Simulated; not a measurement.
input.yaml

```yaml
crystal:
  lattice:
    - [-1.9265097842, 1.9265097842, 1.9265097842]
    - [1.9265097842, -1.9265097842, 1.9265097842]
    - [1.9265097842, 1.9265097842, -1.9265097842]
  atoms:
    - { symbol: Tl, position: [0.0, 0.0, 0.0] }
hamiltonian:
  xc: pbesol
  pseudopotentials:
    kind: paw
    paw:
      Tl: "pseudopotentials/Tl.paw"
basis:
  ecutwfc: 420
  fft_grid_basis: typed
kpoints:
  mp_grid: { grid: [19, 19, 19], shift: [0, 0, 0] }
magnetization:
  spin_polarized: false
scf:
  occupations: { method: fermi_dirac, width: 0.1 }
```

Terminal output

```
Warning: the record states the generating functional pbe (its physics header spells it `PBE`), which answers neither for hamiltonian.xc's functional nor for the pbesol family's — results may be inconsistent (PPs are generated against a specific XC)
Engine: dft, x86_64-unknown-linux-gnu
Pseudopotentials: kind: paw
Pseudopotential: Tl, paw, valence charge 13, recommended cutoff 420 eV (normal) 
Functional definition: PBEsol
  exchange = pbesol_x
  correlation = pbesol_c
Crystal: 1 atoms, lattice volume = 28.601 Å³
Basis set: ecut = 420 eV, 555 PW (Γ)
Bands: 11, of which v1, the nominal top of the filled ones, is band 7 counted from 1 (6 counted from 0)
Symmetry: 48 space group operations
Space group: Im-3m (ITA 229), of the structure as read, at distance tolerance 3.1e-5 Å
k-points: 220 of 6859
Non-local potential: Tl, projectors of the file, l = 0: 2, l = 1: 2, l = 2: 2, l = 3: 1
PAW form: soft (Blöchl's): semilocal exchange-correlation on the pseudo side does not see the compensation charge
PAW frozen core: Tl, regenerated for the run's functional, and the local potential with it (the file was generated under x = pbe(κ = 0.804, μ = 0.2195149727645171), c = pbe(β = 0.06672455060314922))
PAW one-centre angular grid: Tl, 590 points (default); XC on 64 Gauss nodes
Initial density: superposition of atomic densities (neutral atoms: chi_scale 0, normalization atom), corrected by the library's trained network
Initial wavefunctions: pseudopotential atomic-orbital guess
Functional: x = pbesol(κ = 0.804, μ = 0.12345679012345678), c = pbesol(β = 0.046)
SCF iter   1: F=—  HF=-11295.681155 eV  |F-HF|=—  |Δ(HF+E_count)|=         —  Δρ=2.64e-3  dr2=2.26e-3  ethr=1.77e-3  ⟨swp⟩=5.4  Hψ=15309  notcnv=0
SCF iter   2: F=—  HF=-11295.679796 eV  |F-HF|=—  |Δ(HF+E_count)|=   1.36e-3  Δρ=1.20e-3  dr2=6.03e-4  ethr=1.74e-5  ⟨swp⟩=2.4  Hψ=5460  notcnv=0
SCF iter   3: F=—  HF=-11295.679555 eV  |F-HF|=—  |Δ(HF+E_count)|=   2.41e-4  Δρ=2.84e-4  dr2=2.03e-5  ethr=4.64e-6  ⟨swp⟩=2.4  Hψ=3912  notcnv=0
SCF iter   4: F=—  HF=-11295.679554 eV  |F-HF|=—  |Δ(HF+E_count)|=   1.11e-6  Δρ=1.08e-4  dr2=4.80e-6  ethr=1.56e-7  ⟨swp⟩=2.0  Hψ=3732  notcnv=0
SCF iter   5: F=—  HF=-11295.679553 eV  |F-HF|=—  |Δ(HF+E_count)|=   1.11e-6  Δρ=3.43e-5  dr2=3.75e-7  ethr=3.69e-8  ⟨swp⟩=2.0  Hψ=3667  notcnv=0
SCF iter   6: F=-11295.679553 eV  HF=-11295.679553 eV  |F-HF|=9.49e-9  |Δ(HF+E_count)|=   2.97e-8  Δρ=9.70e-6  dr2=2.34e-8  ethr=7.69e-10  ⟨swp⟩=2.4  Hψ=4822  notcnv=0
SCF 1 converged in 6 iterations: F = -11295.679553 eV  dr2 = 2.34e-8
SCF converged after 6 iterations
Free energy (F): -11295.679553 eV
Harris-Foulkes:  -11295.679553 eV  (|F-HF|=9.49e-9)
Internal energy: -11295.663689 eV  (E = F + TS)
E sigma→0 (E₀):  -11295.671621 eV
Entropy (-TS):   -0.015864 eV (-15.864 meV/atom)
Fermi energy:    10.216491 eV
--- Per-component energies (eV) ---
  E_band       = 6.050813
  E_kinetic    = 333.615884
  E_local      = -874.970573  (includes V_loc(G=0)·N_el)
  E_nonlocal   = 319.127608
  E_hartree    = 322.082624
  E_xc         = -228.896221
  E_vxc        = -142.356454  (∫ρ·V_xc dr)
  E_paw        = -10017.404173  (= ΣΔE_a)
  E_vpaw       = -273.527766  (= ΣTr[D̂ρ^β])
  E_aug_tail   = 0.000034  (compensation charges beyond the density's cutoff)
  E_ewald      = -1149.257138
  E_core_change = 0.038265  (= ΣΔE_core)
  E_smearing   = -0.015864  (= −TS)
  E_closure    = -0.000000  (closes the sum)
  Σ components = -11295.679553   (vs F -11295.679553, Δ=0.00e0)
```

The run behind this took 2 s (wall time) on 2 threads of Intel Xeon Platinum 8259CL (Skylake/Cascade Lake). The host was shared, and the program was a development build.
